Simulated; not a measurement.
**Gradients around a point defect in AlN with an Al vacancy**

Defect: an Al vacancy, cell charge -3, 53 atoms; a supercell of AlN (rock salt type, Fm-3m) built from an entry of the Crystallography Open Database (COD; perhaps a calculated or model structure), with the ions relaxed around the defect (PBE).

Space group Fm-3m (No. 225); a = 11.8140 Å.

```
site  Wyckoff  site symmetry       x       y       z
 Al1      48h           m.m2  0.1619  0.1619  0.0000
 Al4      32f            .3m  0.3338  0.1662  0.1662
Al14      24e           4m.m  0.5000  0.5000  0.3328
 N27      32f            .3m  0.1672  0.1672  0.1672
 N29      24e           4m.m  0.5000  0.5000  0.1739
 N31      48i           m.m2  0.5000  0.3328  0.3328
 N40       4b           m-3m  0.5000  0.5000  0.5000
```

One atom of each set is listed; the run and its k-mesh use a cell of 53 atoms with edges of 8.35, 8.35, 8.35 Å.

The vacancy sits at fractional position (0.0000, 0.0000, 0.0000).

Computed with an electronic-structure code: DFT, r2SCAN, plane waves and PAW, scalar-relativistic, 500 eV cutoff, Γ-centred 3×3×3 k-points, Fermi–Dirac smearing 0.01 eV, cell charge -3.

V_zz is the principal component of the electric field gradient with the largest magnitude, η = (V_xx − V_yy)/V_zz and C_Q = eQV_zz/h.

Moments used: Q(14N) = 20.44 mb; Q(27Al) = 146.6 mb.

(1) What gradients do the nuclei at and around the defect feel?

## Answers

(1) The run is not spin-polarised.

| site | atoms alike | distance (Å) | to the next image (Å) | V_zz (10²¹ V/m²) | η | C_Q (MHz) |
| --- | --- | --- | --- | --- | --- | --- |
| N29 | 6 | 2.05 | 7.05 | -2.37 | 0.00 | -1.17 |
| Al1 | 12 | 2.71 | 5.65 | 0.80 | 0.57 | 2.82 |
| N27 | 8 | 3.42 | 5.90 | 0.28 | 0.00 | 0.139 |
| Al14 | 6 | 3.93 | 6.23 | -1.87 | 0.00 | -6.62 |
| N31 | 12 | 4.40 | 4.40 | -0.55 | 0.20 | -0.272 |
| Al4 | 8 | 4.82 | 4.82 | 0.022 | 0.00 | 0.079 |
| N40 | 1 | 5.91 | 5.91 | 0.00 | – | 0 |

In the pure host every site is cubic and has no gradient, so all of these come from the defect and its images; values under about 0.05 can also be noise of the relaxation.

The defect repeats with the cell of 53 atoms, so it feels its images. N31, Al4 and N40 lie about as near to a second image as to the first, so V_zz and η there (zeros too) aren't those beside a lone defect. A uniform background compensates the cell's charge. With these PAW files V_zz is typically within 2 to 3 % of all-electron values, but misses above 10 % occur on Al. The cell keeps the host's lattice, and with the defect in it the r2SCAN pressure is 14 GPa (in a charged cell this depends on the convention for the mean potential). At these positions the forces reach 0.2 eV/Å with r2SCAN.

Time and hardware: the run behind this (53 atoms in its input) took 95 s (wall time) on one thread of Arm Neoverse V1. Launch command: `dft run input.yaml --threads 1 --pin off --max-ram 3072MiB --backend cpu --events-out ev --progress --plain --runs-dir out`. The machine was shared with other jobs. The program was a development build.
